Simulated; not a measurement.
An ordered 4-atom cell of ScAlN2 on the wurtzite lattice was relaxed with r2SCAN, strained in 2 ways (changes of length per length), its atoms relaxed again with r2SCAN, and run with r2SCAN in a plane-wave code. Note: simulated data, non-magnetic, for a generated structure that need not be the stable one.

Isotropic +0.36 % on every length. Input:
```yaml
crystal:
  lattice:
    - [3.3342578767, 0.0, 0.0]
    - [-1.6671289383, 2.887552024, 0.0]
    - [0.0, 0.0, 5.1852430467]
  atoms:
    - { symbol: Al, position: [0.3333333333, 0.6666666667, -0.0006502968] }
    - { symbol: Sc, position: [0.6666666667, 0.3333333333, 0.485555538] }
    - { symbol: "N", position: [0.3333333333, 0.6666666667, 0.3620410097] }
    - { symbol: "N", position: [0.6666666667, 0.3333333333, 0.9030537491] }
kpoints:
  mp_grid: { grid: [12, 12, 6] }
  band_path:
    path:
      - [0.0, 0.0, 0.0]
      - [0.5, 0.0, 0.0]
      - [0.3333333333, 0.3333333333, 0.0]
      - [0.0, 0.0, 0.5]
      - [0.5, 0.0, 0.5]
      - [0.3333333333, 0.3333333333, 0.5]
    npoints: 1
hamiltonian:
  xc: r2scan
scf:
  occupations: { method: fixed }
  n_extra_bands: 5
output:
  forces: true
  stress: true
  eigenvalues: true
```

Main results, then levels in eV from the Fermi energy at the points of the path (names of the unstrained zone, bands numbered from 0):
```
Crystal: 4 atoms, lattice volume = 49.923 Å³
Basis set: ecut = 500 eV, 1243 PW (Γ)
Symmetry: 6 space group operations
Space group: P3m1 (ITA 156)
k-points: 100 of 864 (time reversal used)
Free energy (F): -3457.254349 eV
Fermi energy:    7.492019 eV
--- Forces (eV/Å), atoms counted from 1 ---
  atom   1  Al      0.00000      0.00000    -0.00007
  atom   2  Sc      0.00000      0.00000      0.00158
  atom   3  N       0.00000      0.00000      0.00030
  atom   4  N       0.00000      0.00000    -0.00191
--- Stress (GPa, compression-positive) ---
       -1.869453       0.000000       0.000000
        0.000000      -1.869453       0.000000
        0.000000       0.000000      -1.653727
  P = ⅓ Tr σ = -1.7975 GPa (-17.975 kbar)
```
```tsv
point	band_7	band_8	band_9	band_10	band_11	band_12	band_13	band_14
Γ	-1.515	-1.515	-0.620	-0.620	-0.330	3.733	5.489	5.489
M	-2.643	-1.952	-1.526	-0.545	-0.268	4.096	5.382	6.043
K	-3.498	-2.105	-1.445	-1.381	-0.062	3.639	5.611	5.703
A	-1.579	-1.579	-1.408	-0.603	-0.603	5.359	5.819	5.819
L	-2.677	-1.786	-1.703	-0.277	-0.241	4.226	5.308	6.099
H	-3.651	-2.155	-1.252	-0.848	0.000	3.599	5.074	6.245
```

The r2SCAN gap is direct at H: 3.60 eV. At this geometry r2SCAN finds -1.80 GPa, compression counted positive: its own equilibrium volume is smaller.

Biaxial -1.8 % in x and y, z held. These blocks change:
```yaml
crystal:
  lattice:
    - [3.2624962484, 0.0, 0.0]
    - [-1.6312481242, 2.8254046309, 0.0]
    - [0.0, 0.0, 5.1666431314]
  atoms:
    - { symbol: Al, position: [0.3333333333, 0.6666666667, -0.00072089] }
    - { symbol: Sc, position: [0.6666666667, 0.3333333333, 0.4891839345] }
    - { symbol: "N", position: [0.3333333333, 0.6666666667, 0.3594554183] }
    - { symbol: "N", position: [0.6666666667, 0.3333333333, 0.9020815372] }
```

```
Crystal: 4 atoms, lattice volume = 47.625 Å³
Basis set: ecut = 500 eV, 1201 PW (Γ)
Symmetry: 6 space group operations
Space group: P3m1 (ITA 156)
k-points: 100 of 864 (time reversal used)
Free energy (F): -3457.215707 eV
Fermi energy:    8.138766 eV
--- Forces (eV/Å), atoms counted from 1 ---
  atom   1  Al      0.00000      0.00000    -0.00008
  atom   2  Sc      0.00000      0.00000    -0.00007
  atom   3  N       0.00000      0.00000      0.00037
  atom   4  N       0.00000      0.00000    -0.00044
--- Stress (GPa, compression-positive) ---
        7.781409       0.000000       0.000000
        0.000000       7.781409       0.000000
        0.000000       0.000000       5.145021
  P = ⅓ Tr σ = 6.9026 GPa (69.026 kbar)
```
```tsv
point	band_7	band_8	band_9	band_10	band_11	band_12	band_13	band_14
Γ	-1.620	-1.620	-0.758	-0.758	-0.584	3.958	5.575	5.575
M	-2.866	-2.086	-1.662	-0.681	-0.399	4.019	5.499	6.124
K	-3.776	-2.242	-1.700	-1.491	-0.143	3.589	5.670	5.690
A	-1.696	-1.696	-1.564	-0.723	-0.723	5.580	5.896	5.896
L	-2.873	-1.954	-1.945	-0.347	-0.323	4.153	5.223	6.349
H	-3.966	-2.330	-1.424	-1.043	0.000	3.537	4.974	6.439
```

With r2SCAN the gap is 3.54 eV and direct, at H. The mean pressure at these positions is +6.90 GPa, compression counted positive.

Two timed runs behind this (r2SCAN single point; inputs of 4 atoms) needed 3 s of wall time each, on 4 threads (processor not recorded). Launch command: `dft run input.yaml --threads 4 --pin off --max-ram 3686MiB --backend cpu --events-out ev --progress --plain --runs-dir out`. The program was a development build.
